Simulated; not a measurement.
## AlN (F-43m) under biaxial strain in the (111) plane

Aim: how do the optical modes of AlN (F-43m) shift and split under this strain?

Calculated with an electronic-structure code; DFT LDA, scalar-relativistic, plane waves, PAW; PAW set soft_1.

### 1. The starting structure

The structure is cubic, space group F-43m (No. 216). The conventional cell has a = 4.368 Å, b = 4.368 Å, c = 4.368 Å, α = 90.00°, β = 90.00°, γ = 90.00°. N has 4 Al at 1.89 Å nearest. Nearest to Al lie 4 N at 1.89 Å. Farther neighbours and most contacts between anions are not listed.

As a file:

```cif
data_structure
_symmetry_space_group_name_H-M 'P 1'
_symmetry_Int_Tables_number 1
_cell_length_a 3.0886
_cell_length_b 3.0886
_cell_length_c 3.0886
_cell_angle_alpha 60.000
_cell_angle_beta 60.000
_cell_angle_gamma 60.000
_cell_volume 20.83
loop_
_atom_site_label
_atom_site_type_symbol
_atom_site_fract_x
_atom_site_fract_y
_atom_site_fract_z
_atom_site_occupancy
N1 N 0.25000 0.25000 0.25000 1
Al2 Al 0.00000 0.00000 0.00000 1
```

### 2. Bringing the structure to rest

The cell and atoms are relaxed, since residual forces and stress would shift the frequencies.

input.yaml

```yaml
crystal:
  lattice:
    - [0.0, 2.1839935596, 2.1839935596]
    - [2.1839935596, 0.0, 2.1839935596]
    - [2.1839935596, 2.1839935596, 0.0]
  atoms:
    - { symbol: "N", position: [0.25, 0.25, 0.25] }
    - { symbol: Al, position: [0.0, 0.0, 0.0] }
kpoints:
  mp_grid: { grid: [10, 10, 10] }
hamiltonian:
  xc: lda
  pseudopotentials: { kind: paw, paw: { folder: soft_1 }, xc_functional: pbe }
scf:
  occupations: { method: gaussian, width: 0.02 }
output:
  forces: true
  stress: true
  eigenvalues: true
  write_density: true
  write_potential: true
  elf: true
  volumetric_format: npy
relax:
  adjacent_minimum: "off"
  f_tol: 0.005
  max_steps: 80
  cell: { stress_tol: 0.05 }
```

Run with:

```console
dft run input.yaml --threads 4 --pin off --max-ram 10240MiB --backend cpu --events-out ev --progress --plain --runs-dir out
```

Numbers of over 12 decimals in the logs are rounded to 6 here.

What it wrote:

```text
Engine: dft, x86_64-unknown-linux-gnu
Pseudopotentials: kind: paw
Pseudopotential: N, paw, valence charge 5, recommended cutoff 420 eV (normal), soft_1/N.paw
Pseudopotential: Al, paw, valence charge 3, recommended cutoff 420 eV (normal), soft_1/Al.paw
Functional definition: SPW92
  exchange = slater_x
  correlation = pw_c
Crystal: 2 atoms, lattice volume = 20.835 Å³
Basis set: ecut = 420 eV, 411 PW (Γ)
Bands: 8, of which v1, the nominal top of the filled ones, is band 4 counted from 1 (3 counted from 0)
Symmetry: 24 space group operations
Space group: F-43m (ITA 216), of the structure as read, at distance tolerance 2.8e-5 Å
k-points: 47 of 1000 (time reversal used)
Non-local potential: N, projectors of the file, l = 0: 2, l = 1: 2, l = 2: 1
Non-local potential: Al, projectors of the file, l = 0: 2, l = 1: 2, l = 2: 1
PAW form: soft (Blöchl's): semilocal exchange-correlation on the pseudo side does not see the compensation charge
PAW frozen core: N, regenerated for the run's functional, and the local potential with it (the file was generated under x = pbe(κ = 0.804, μ = 0.219515), c = pbe(β = 0.066725))
PAW frozen core: Al, regenerated for the run's functional, and the local potential with it (the file was generated under x = pbe(κ = 0.804, μ = 0.219515), c = pbe(β = 0.066725))
PAW one-centre angular grid: N, 110 points (default); XC on 64 Gauss nodes
PAW one-centre angular grid: Al, 110 points (default); XC on 64 Gauss nodes
Initial density: superposition of atomic densities (chi_scale 0.1, normalization cell, long waves kept (reshape's long-wave potential 0.00 eV rms))
Initial wavefunctions: pseudopotential atomic-orbital guess
Functional: x = slater, c = lda
SCF iter   1: F=—  HF=-891.283016 eV  |F-HF|=—  |Δ(HF+E_count)|=         —  Δρ=1.34e-1  dr2=4.56e0  ethr=3.10e-3  ⟨swp⟩=4.6  Hψ=2749  notcnv=0
preconditioner: auto → none  [insulator: Δε(μ)=5.576 eV  Ē_g=16.419 eV  σ=0.020 eV  W_gap=1.00  n_scr=0 (ndim 8)  ℏωp=23.0 eV  f_vac=0.000  D(μ)=0.00/eV (n_scr^D=0)  ε∞_Penn≈3.0]
SCF iter   2: F=—  HF=-890.059086 eV  |F-HF|=—  |Δ(HF+E_count)|=    1.22e0  Δρ=7.75e-2  dr2=7.73e-1  ethr=3.10e-3  ⟨swp⟩=3.0  Hψ=1257  notcnv=0
SCF iter   3: F=—  HF=-889.827000 eV  |F-HF|=—  |Δ(HF+E_count)|=   2.32e-1  Δρ=2.20e-2  dr2=5.21e-2  ethr=3.10e-3  ⟨swp⟩=2.4  Hψ=907  notcnv=0
SCF iter   4: F=—  HF=-889.807046 eV  |F-HF|=—  |Δ(HF+E_count)|=   2.00e-2  Δρ=1.00e-3  dr2=7.65e-5  ethr=6.51e-4  ⟨swp⟩=2.0  Hψ=619  notcnv=0
SCF iter   5: F=—  HF=-889.807007 eV  |F-HF|=—  |Δ(HF+E_count)|=   3.96e-5  Δρ=2.82e-4  dr2=5.58e-6  ethr=9.56e-7  ⟨swp⟩=2.0  Hψ=556  notcnv=0
SCF iter   6: F=-889.807003 eV  HF=-889.807003 eV  |F-HF|=3.82e-8  |Δ(HF+E_count)|=   3.43e-6  Δρ=2.78e-5  dr2=7.66e-8  ethr=1.25e-9  ⟨swp⟩=5.2  Hψ=1937  notcnv=0
SCF 1 converged in 6 iterations: F = -889.807003 eV  dr2 = 7.66e-8
  greatest PAW one-centre occupation: 0.782 electrons in one spin orbital (limit 2), on the N atom at site 0 (counted from 0), in its partial waves of l = 0
relax step   1: F+E_penalty+E_count = -889.80700307 eV  Δ(F+E_penalty+E_count) = +0.000e0 eV  max|allowed force component| = 2.082e-16 eV/Å  Δτ_max = 0.0000 Å  P = -3.622 GPa  Ω = 20.835 Å³  (6 SCF iters, dr2 threshold 1.00e-7 eV, accepted)
Crystal: 2 atoms, lattice volume = 20.652 Å³
Initial density: handed on by an earlier stage of this run
Initial wavefunctions: those handed on with the density
iter 1 solved again at ethr=1.27e-5 eV; its pass at ethr=3.10e-3 eV (dr2=1.01e-3 eV) is discarded
SCF iter   1: F=—  HF=-889.810874 eV  |F-HF|=—  |Δ(HF+E_count)|=         —  Δρ=2.08e-3  dr2=1.02e-3  ethr=1.27e-5  ⟨swp⟩=1.0  Hψ=3045  notcnv=0
preconditioner: auto → none  [insulator: Δε(μ)=3.278 eV  Ē_g=15.313 eV  σ=0.020 eV  W_gap=1.00  n_scr=0 (ndim 8)  ℏωp=23.1 eV  f_vac=0.000  D(μ)=0.00/eV (n_scr^D=0)  ε∞_Penn≈3.3]
SCF iter   2: F=—  HF=-889.810604 eV  |F-HF|=—  |Δ(HF+E_count)|=   2.70e-4  Δρ=1.03e-3  dr2=1.56e-4  ethr=1.27e-5  ⟨swp⟩=2.2  Hψ=708  notcnv=0
SCF iter   3: F=—  HF=-889.810553 eV  |F-HF|=—  |Δ(HF+E_count)|=   5.08e-5  Δρ=1.91e-4  dr2=5.20e-6  ethr=1.96e-6  ⟨swp⟩=2.5  Hψ=541  notcnv=0
SCF iter   4: F=-889.810550 eV  HF=-889.810550 eV  |F-HF|=4.84e-9  |Δ(HF+E_count)|=   3.66e-6  Δρ=1.30e-5  dr2=1.68e-8  ethr=2.50e-9  ⟨swp⟩=5.3  Hψ=1956  notcnv=0
SCF 2 converged in 4 iterations: F = -889.810550 eV  dr2 = 1.68e-8
relax step   2: F+E_penalty+E_count = -889.81054970 eV  Δ(F+E_penalty+E_count) = -3.547e-3 eV  max|allowed force component| = 6.708e-17 eV/Å  Δτ_max = 0.0000 Å  P = -1.825 GPa  Ω = 20.652 Å³  energy of the carried Pulay correction = +4.296e-4 eV  (4 SCF iters, dr2 threshold 2.00e-7 eV, accepted)
Crystal: 2 atoms, lattice volume = 20.469 Å³
iter 1 solved again at ethr=1.31e-5 eV; its pass at ethr=3.10e-3 eV (dr2=1.05e-3 eV) is discarded
SCF iter   1: F=—  HF=-889.812339 eV  |F-HF|=—  |Δ(HF+E_count)|=         —  Δρ=2.13e-3  dr2=1.06e-3  ethr=1.31e-5  ⟨swp⟩=1.0  Hψ=3046  notcnv=0
preconditioner: auto → none  [insulator: Δε(μ)=3.282 eV  Ē_g=15.400 eV  σ=0.020 eV  W_gap=1.00  n_scr=0 (ndim 8)  ℏωp=23.2 eV  f_vac=0.000  D(μ)=0.00/eV (n_scr^D=0)  ε∞_Penn≈3.3]
SCF iter   2: F=—  HF=-889.812058 eV  |F-HF|=—  |Δ(HF+E_count)|=   2.81e-4  Δρ=1.03e-3  dr2=1.57e-4  ethr=1.31e-5  ⟨swp⟩=2.2  Hψ=709  notcnv=0
SCF iter   3: F=—  HF=-889.812006 eV  |F-HF|=—  |Δ(HF+E_count)|=   5.18e-5  Δρ=1.91e-4  dr2=5.13e-6  ethr=1.96e-6  ⟨swp⟩=2.5  Hψ=541  notcnv=0
SCF iter   4: F=-889.812002 eV  HF=-889.812002 eV  |F-HF|=4.49e-9  |Δ(HF+E_count)|=   3.74e-6  Δρ=1.31e-5  dr2=1.67e-8  ethr=2.50e-9  ⟨swp⟩=5.3  Hψ=1960  notcnv=0
SCF 3 converged in 4 iterations: F = -889.812002 eV  dr2 = 1.67e-8
  greatest PAW one-centre occupation: 0.783 electrons in one spin orbital (limit 2), on the N atom at site 0 (counted from 0), in its partial waves of l = 0
relax step   3: F+E_penalty+E_count = -889.81200247 eV  Δ(F+E_penalty+E_count) = -1.453e-3 eV  max|allowed force component| = 1.411e-16 eV/Å  Δτ_max = 0.0000 Å  P = +0.046 GPa  Ω = 20.469 Å³  energy of the carried Pulay correction = +8.618e-4 eV  (4 SCF iters, dr2 threshold 2.00e-7 eV, accepted)
Initial wavefunctions: pseudopotential atomic-orbital guess (no wavefunctions were taken with the density)
iter 1 solved again at ethr=5.11e-8 eV; its pass at ethr=3.10e-3 eV (dr2=4.09e-6 eV) is discarded
SCF iter   1: F=—  HF=-889.811239 eV  |F-HF|=—  |Δ(HF+E_count)|=         —  Δρ=9.01e-5  dr2=2.61e-7  ethr=5.11e-8  ⟨swp⟩=2.8  Hψ=3879  notcnv=0
preconditioner: auto → none  [insulator: Δε(μ)=3.249 eV  Ē_g=15.384 eV  σ=0.020 eV  W_gap=1.00  n_scr=0 (ndim 8)  ℏωp=23.2 eV  f_vac=0.000  D(μ)=0.00/eV (n_scr^D=0)  ε∞_Penn≈3.3]
SCF iter   2: F=—  HF=-889.811238 eV  |F-HF|=—  |Δ(HF+E_count)|=   3.58e-7  Δρ=4.23e-5  dr2=7.37e-8  ethr=3.27e-9  ⟨swp⟩=2.6  Hψ=545  notcnv=0
SCF iter   3: F=—  HF=-889.811238 eV  |F-HF|=—  |Δ(HF+E_count)|=   1.67e-8  Δρ=1.74e-5  dr2=1.33e-8  ethr=9.22e-10  ⟨swp⟩=2.1  Hψ=522  notcnv=0
SCF iter   4: F=—  HF=-889.811238 eV  |F-HF|=—  |Δ(HF+E_count)|=   1.31e-9  Δρ=1.19e-6  dr2=6.43e-11  ethr=1.67e-10  ⟨swp⟩=2.6  Hψ=555  notcnv=0
SCF iter   5: F=-889.811238 eV  HF=-889.811238 eV  |F-HF|=1.14e-13  |Δ(HF+E_count)|=  3.42e-11  Δρ=2.07e-8  dr2=4.18e-14  ethr=1.00e-12  ⟨swp⟩=4.6  Hψ=1172  notcnv=0
SCF 4 converged in 5 iterations: F = -889.811238 eV  dr2 = 4.18e-14
relax step   4: F+E_penalty+E_count = -889.81123831 eV  Δ(F+E_penalty+E_count) = +7.642e-4 eV  max|allowed force component| = 1.249e-16 eV/Å  Δτ_max = 0.0000 Å  P = -0.030 GPa  Ω = 20.469 Å³  stress off target by 3.00e-2 GPa  SCF on the basis re-selected at this cell (its energy is not comparable with the rows above)  (5 SCF iters)
basis re-selected at this cell: Δ(F+E_penalty+E_count) = +7.642e-4 eV, ΔP = -0.076 GPa vs the last step (what re-selecting the basis moved, of the pressure what is left beyond the Pulay correction that the steps carried, after the strain that the cell walked since its last selection, with what the two solves' SCF thresholds leave and, on support functions, any second-order correction that the steps lacked; it is no m [...]
SCF converged after 5 iterations
Free energy (F): -889.811238 eV
Harris-Foulkes:  -889.811238 eV  (|F-HF|=1.14e-13)
Internal energy: -889.811238 eV  (E = F + TS)
E sigma→0 (E₀):  -889.811238 eV
Fermi energy:    8.478880 eV
--- Per-component energies (eV) ---
  E_band       = 14.515823
  E_kinetic    = 156.772690
  E_local      = -208.064101  (includes V_loc(G=0)·N_el)
  E_nonlocal   = 46.757489
  E_hartree    = 75.724075
  E_xc         = -98.120220
  E_vxc        = -106.821847  (∫ρ·V_xc dr)
  E_paw        = -564.659863  (= ΣΔE_a)
  E_vpaw       = -25.577448  (= ΣTr[D̂ρ^β])
  E_aug_tail   = 0.000892  (compensation charges beyond the density's cutoff)
  E_ewald      = -298.357962
  E_core_change = 0.135761  (= ΣΔE_core)
  E_smearing   = -0.000000  (= −TS)
  E_closure    = -0.000000  (closes the sum)
  Σ components = -889.811238   (vs F -889.811238, Δ=0.00e0)
--- Forces (eV/Å), atoms counted from 1 ---
  atom   1  N      0.00000000     0.00000000     0.00000000
  atom   2  Al    -0.00000000    -0.00000000    -0.00000000
  max |Σ_I F_I| component: 1.20e-16 eV/Å
--- Stress (GPa, compression-positive) ---
       -0.030010       0.000000       0.000000
        0.000000      -0.030010       0.000000
       -0.000000       0.000000      -0.030010
  P = ⅓ Tr σ = -0.0300 GPa (-0.300 kbar)
--- Band table (eV; the first three rows and the last of 47) ---
  k-point 0: bands = ["-8.0597", "6.8541", "6.8541", "6.8541", "11.2398", "19.3829", "19.3829", "19.3829"]
  k-point 1: bands = ["-7.9074", "6.0497", "6.8021", "6.8021", "11.8803", "19.0001", "19.5163", "19.5163"]
  k-point 2: bands = ["-7.4729", "4.4316", "6.6725", "6.6725", "12.9745", "18.2132", "19.4350", "19.4350"]
  k-point 46: bands = ["-5.1632", "2.7055", "3.6905", "4.1736", "12.5314", "17.6548", "19.2552", "19.5180"]
--- Relaxed structure (3 steps of the walk, 3 accepted, 1 SCFs on fresh bases) ---
  F+E_penalty+E_count = -889.81123831 eV   max|allowed force component| = 1.249e-16 eV/Å   (the final SCF, on the basis selected at the relaxed cell)
  cell:  # Å, volume = 20.4692 Å³
    - [0, 2.171151, 2.171151]
    - [2.171151, 0, 2.171151]
    - [2.171151, 2.171151, 0]
  atoms:
    - { symbol: N, position: [0.250000, 0.250000, 0.250000] }
    - { symbol: Al, position: [0, 0, 0] }
```

Wall time 0.99 s (4 threads of Intel Xeon Platinum 8559C (Emerald Rapids), shared host); peak memory 0.36 GiB; 3.1 s of CPU time.

The steps of the relaxation:

| step | energy less that of the first step (eV) | largest force component (eV/Å) | pressure (GPa) | volume (Å³) |
| --- | --- | --- | --- | --- |
| 1 | 0.0000 | 0.0000 | -3.62 | 20.83 |
| 2 | -0.0035 | 0.0000 | -1.82 | 20.65 |
| 3 | -0.0050 | 0.0000 | 0.05 | 20.47 |
| 4* | -0.0042 | 0.0000 | -0.03 | 20.47 |

Relaxation steps marked * repeat the geometry before them on a plane-wave basis chosen anew for their cell, so energy and pressure can jump there.

Forces are held to the 24 operations that the run works with; a distortion that breaks them can't arise in this run.

| conventional cell, symmetrised | before | after | change |
| --- | --- | --- | --- |
| a (Å) | 4.368 | 4.342 | -0.6 % |
| b (Å) | 4.368 | 4.342 | -0.6 % |
| c (Å) | 4.368 | 4.342 | -0.6 % |
| volume (Å³/atom) | 10.42 | 10.23 | -1.8 % |

Final coordinates:

```xyz
2
Lattice="0.0000 2.1712 2.1712 2.1712 0.0000 2.1712 2.1712 2.1712 0.0000" Properties=species:S:1:pos:R:3 pbc="T T T"
N     1.0856    1.0856    1.0856
Al    0.0000    0.0000    0.0000
```

Numbers from this step:

| Property | Result |
| --- | --- |
| pressure | -0.03001 GPa |
| gap on the k-mesh | 3.250 eV |
| volume per atom | 10.23 Å³ |

Electrostatic potential energy in the ac plane of a cell with a along [110], b along [-110] and c along [001] of the cube at fractional y = 0.500, with atoms of N and Al within 0.2 Å of it. With pseudopotentials it is smooth inside the atoms' cores, unlike the true potential.

Ten even steps from '_' (-40 eV) to '@' (13 eV), each cell a mean:
```
@@@@@@@@@@@@@@@@@@@@@@@@@@@@@@@@@@
@@@@@@@@@@@@@@@@@@@@@@@@@@@@@@@@@@
@@@@@@@@%%@@@@@@@@@@@@@@%%%%@@@@@@
@@@@%%##**##%%@@@@@@%%##****##%%@@
@@%%****%%****%%@@@@##**####**##@@
@@%%**%%@@%%**%%@@@@####@@@@####@@
%%%%**%%@@##**%%%%%%##**@@@@**##%%
::++##******##++::--##**********--
__::##%%##%%##::____++%%####%%++__
__--%%@@@@@@%%--__..**@@@@@@@@**..
++##@@@@@@@@@@##++**@@@@@@@@@@%%**
@@@@@@@@@@@@@@@@@@@@@@@@@@@@@@@@@@
```
Columns run along a (6.1 Å; values clipped at the 3rd and 97th percentile), rows up along c (4.3 Å), edges of the conventional cell, whose origin can differ from the input's. Atoms in or near the plane, at fractional coordinates: N at (0.50, 0.25), N at (0.00, 0.25), Al at (0.75, 0.50), Al at (0.25, 0.50).

ELF in the ac plane of a cell with a along [110], b along [-110] and c along [001] of the cube at fractional y = 0.500, with atoms of N and Al within 0.2 Å of it. It is the smooth field of the valence electrons, not physical close to the nuclei.

Ten even steps from '0' (0.03) to '9' (0.86), each cell a mean:
```
32000002331000013
00000000000000000
00111110000111100
00111110001111110
11000001111000011
65201025664000046
99710179998400499
79940599789812898
28952697259833895
48841488468622686
88620268887400478
86200036874100147
```
Columns run along a (6.1 Å), rows up along c (4.3 Å), edges of the conventional cell, whose origin can differ from the input's. Atoms in or near the plane, at fractional coordinates: N at (0.50, 0.25), N at (0.00, 0.25), Al at (0.75, 0.50), Al at (0.25, 0.50).

Valence density in the ac plane of a cell with a along [110], b along [-110] and c along [001] of the cube at fractional y = 0.500, with atoms of N and Al within 0.2 Å of it. It is the smooth field of the valence electrons, not physical close to the nuclei.

Ten even steps from '_' (0.1 e/Å³) to '@' (3.5 e/Å³), each cell a mean:
```
__________________________________
__________________________________
__________________________________
__________________________________
__________________________________
__________________________________
::..________....::::..________..::
##==..______..==##**::..____..--**
@@##::______::##@@@@==..____..==@@
@@++..______..++@@%%--______..--%%
==::__________::==--..________..--
..______________....____________..
```
Columns run along a (6.1 Å), rows up along c (4.3 Å), edges of the conventional cell, whose origin can differ from the input's. Atoms in or near the plane, at fractional coordinates: N at (0.50, 0.25), N at (0.00, 0.25), Al at (0.75, 0.50), Al at (0.25, 0.50).

In this step the volume went from 10.42 to 10.23 Å³/atom.

### 3. Tight relaxation

Phonons need small forces and stress, so the relaxation is finished with tight tolerances on 12×12×12 k points.

input.yaml

```yaml
crystal:
  lattice:
    - [0.0, 2.1711512261, 2.1711512261]
    - [2.1711512261, 0.0, 2.1711512261]
    - [2.1711512261, 2.1711512261, 0.0]
  atoms:
    - { symbol: "N", position: [0.25, 0.25, 0.25] }
    - { symbol: Al, position: [0.0, 0.0, 0.0] }
kpoints:
  mp_grid: { grid: [12, 12, 12] }
hamiltonian:
  xc: lda
  pseudopotentials: { kind: paw, paw: { folder: soft_1 }, xc_functional: pbe }
scf:
  occupations: { method: fixed }
output:
  forces: true
  stress: true
  eigenvalues: true
relax:
  adjacent_minimum: "off"
  f_tol: 0.001
  max_steps: 60
  cell: { stress_tol: 0.01 }
```

What it wrote:

```text
[...]
Crystal: 2 atoms, lattice volume = 20.469 Å³
Basis set: ecut = 420 eV, 411 PW (Γ)
Bands: 8, of which v1, the nominal top of the filled ones, is band 4 counted from 1 (3 counted from 0)
Symmetry: 24 space group operations
[...]
k-points: 72 of 1728 (time reversal used)
[...]
-0.000000       0.000000       0.000880
  P = ⅓ Tr σ = 0.0009 GPa (0.009 kbar)
--- Band table (eV; the first three rows and the last of 72) ---
[...]
--- Relaxed structure (3 steps of the walk, 3 accepted, 1 SCFs on fresh bases) ---
[...]
cell:  # Å, volume = 20.4662 Å³
    - [0, 2.171045, 2.171045]
    - [2.171045, 0, 2.171045]
    - [2.171045, 2.171045, 0]
  atoms:
    - { symbol: N, position: [0.25, 0.25, 0.25] }
    - { symbol: Al, position: [0, 0, 0] }
[key lines of the parts left out:]
SCF converged after 4 iterations
Free energy (F): -889.811233 eV
Fermi energy:    6.855612 eV
```

Wall time 1.1 s (4 threads); peak memory 0.36 GiB.

Little changed from the start: no atom moved by 0.005 Å and no cell edge by 0.1 %.

Numbers from this step:

- pressure: 8.80e-4 GPa

The forces vanish by symmetry and the pressure is 0.001 GPa, within the tolerances set. The cell now holds 10.23 Å³/atom.

(Continued in part 2 of 3.)

[Logs are printed without paths, hosts, clocks, repeated set-up lines and the standing remarks that a program may print on its own settings, such as how far it seeks lower states.]

[Hosts, paths, dates, database ids (printed as entryN), source tags and the programs' standing remarks are cut or masked in the printed files.]
